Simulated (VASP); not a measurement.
# TlF, self-consistent run: which settings are enough?

TlF, molecule in box, 2 atoms in the cell. LDA; PAW potentials F, Tl_d (LDA set). VASP 6.6.1. The cell is changed on purpose: last atom moved by 0.08 Å along z.

Wanted: energy within 10 meV/atom; forces within 0.05 eV/Å.

POSCAR:
```
TlF
1.0
    9.0000000000      0.0000000000      0.0000000000
    0.0000000000      9.0000000000      0.0000000000
    0.0000000000      0.0000000000     12.0000000000
F Tl
1 1
Direct
    0.5014444400      0.5023333300      0.4159817500
    0.5014444400      0.5023333300      0.5963515900
```

The series start from Plane-wave cutoff (eV): 520; Precision mode (PREC): Accurate; Bands in all (NBANDS): 20; Projection operators (LREAL): Auto, ROPT -0.00025; Density mixing: defaults. Each series keeps the choices made before it, and each single choice may use up half of a tolerance.

## Plane-wave cutoff (eV)

| Plane-wave cutoff (eV) | Energy less reference (meV/atom) | Forces, largest deviation (eV/Å) | SCF iterations | Time (s) |
|---|---|---|---|---|
| 400 | -3 | 0.011 | 25 | 12 |
| 460 | 1 | 0.001 | 25 | 14 |
| 520 | 2 | 0.000 | 26 | 21 |
| 600 | 1 | 0.001 | 26 | 21 |
| 720 (reference) | 0 | 0.000 | 26 | 38 |

Chosen: 400, the loosest value from which every tighter one stays within half of the tolerance.

## Precision mode (PREC)

| Precision mode (PREC) | Energy less reference (meV/atom) | Forces, largest deviation (eV/Å) | SCF iterations | Time (s) |
|---|---|---|---|---|
| Low | -2 | 0.013 | 25 | 4.7 |
| Normal | -1 | 0.002 | 25 | 6.4 |
| Accurate (reference) | 0 | 0.000 | 25 | 12 |

Chosen: Low.

## Bands in all (NBANDS)

| Bands in all (NBANDS) | Energy less reference (meV/atom) | Forces, largest deviation (eV/Å) | SCF iterations | Time (s) |
|---|---|---|---|---|
| 11 | 0 | 0.000 | 26 | 3.4 |
| 12 | 0 | 0.000 | 26 | 3.5 |
| 14 | 0 | 0.000 | 26 | 3.8 |
| 16 | 0 | 0.000 | 27 | 4.3 |
| 20 | 0 | 0.000 | 25 | 4.7 |
| 30 (reference) | 0 | 0.000 | 26 | 6.4 |

Chosen: 11.

## Projection operators (LREAL)

| Projection operators (LREAL) | Energy less reference (meV/atom) | Forces, largest deviation (eV/Å) | SCF iterations | Time (s) |
|---|---|---|---|---|
| Auto, ROPT -0.005 | -1 | 0.069 | 26 | 3.2 |
| Auto, ROPT -0.002 | -1 | 0.083 | 26 | 3.3 |
| Auto, ROPT -0.001 | 0 | 0.001 | 26 | 3.3 |
| Auto, ROPT -0.0005 | 0 | 0.003 | 26 | 3.2 |
| Auto, ROPT -0.00025 | 0 | 0.001 | 26 | 3.4 |
| Auto, ROPT -0.0001 | 0 | 0.001 | 26 | 3.4 |
| False (reference) | 0 | 0.000 | 26 | 3.2 |

Chosen: Auto, ROPT -0.001.

The looser choice saves no time here (3.3 s against 3.2 s for False).

## Density mixing

| Density mixing | Energy less reference (meV/atom) | Forces, largest deviation (eV/Å) | SCF iterations | Time (s) |
|---|---|---|---|---|
| defaults | 0 | 0.000 | 26 | 3.3 |
| AMIN=0.01 | 0 | 0.000 | 26 | 3.3 |
| AMIX=0.2 AMIN=0.01 | 0 | 0.000 | 29 | 3.7 |
| BMIX=3.0 AMIN=0.01 | 0 | 0.000 | 50 | 6.3 |
| AMIX=0.1 BMIX=0.0001 | 0 | 0.003 | 28 | 3.4 |
| MIXPRE=0 | 0 | 0.000 | 28 | 3.4 |
| AMIX=0.1 | 0 | 0.003 | 28 | 3.7 |

Chosen: defaults; no other choice that stays within half of the tolerance saves 30 % of the time.

## All choices together

| Input | Energy less reference (meV/atom) | Forces, largest deviation (eV/Å) | Time (s) |
|---|---|---|---|
| the program's defaults (naive) | -1 | 0.190 | 4.9 |
| chosen settings | -6 | 0.023 | 3.3 |
| reference settings throughout | 0 | 0.000 | 45 |

The tolerance is met.

The naive input against the chosen one: ISMEAR left to the program instead of 0; SIGMA left to the program instead of 0.03; PREC left to the program instead of Low; LASPH left to the program instead of yes; LREAL left to the program instead of Auto; ALGO left to the program instead of Normal; EDIFF left to the program instead of 1e-6; NELM left to the program instead of 120; GGA_COMPAT left to the program instead of no.

Values of the reference run: Forces: 0, 0, 0.9448, 0, 0, -0.9448 eV/Å.

## The input

INCAR:
```
SYSTEM = TlF
GGA      = CA             ! functional
ISMEAR   = 0              ! smearing method
SIGMA    = 0.03           ! smearing width, eV
LWAVE    = .FALSE.        ! write WAVECAR
LCHARG   = .FALSE.        ! write CHGCAR
ISIF     = 0              ! what is computed and relaxed
PREC     = Low            ! precision mode
LASPH    = .TRUE.         ! aspherical terms in the spheres
LREAL    = Auto         
ALGO     = Normal         ! electronic algorithm
EDIFF    = 1E-6           ! SCF threshold, eV
NELM     = 120            ! most SCF steps
GGA_COMPAT= .FALSE.      
ENCUT    = 400            ! plane-wave cutoff, eV
EFERMI   = MIDGAP       
NELMDL   = -8           
NBANDS   = 11             ! bands
ROPT     = -0.001 -0.001 
```

KPOINTS:
```
k-points
0
Gamma
  1 1 1
```

Commands:
```
cat potpaw_LDA.64/F/POTCAR potpaw_LDA.64/Tl_d/POTCAR > POTCAR
mpirun -np 1 vasp_gam > vasp.out
```

The chosen input took VASP 6.6.1 3.3 s on 1 core (AMD EPYC 9R45 (Zen 5)), a shared host.

## An input that fails: too few bands

VASP's message: The number of bands is not sufficient to hold all electrons. I am sorry, but this calculation does not make sense. If you want to calculate only selected states, you need to set either EFERMI or EREF. EREF specifies around which energy states are supposed to be calculated. I found NBANDS = 9, NELECT = ….

Changes against the starting input:
```
- NELM = 120
- NBANDS = 20
+ NELM = 78
+ NBANDS = 9
```
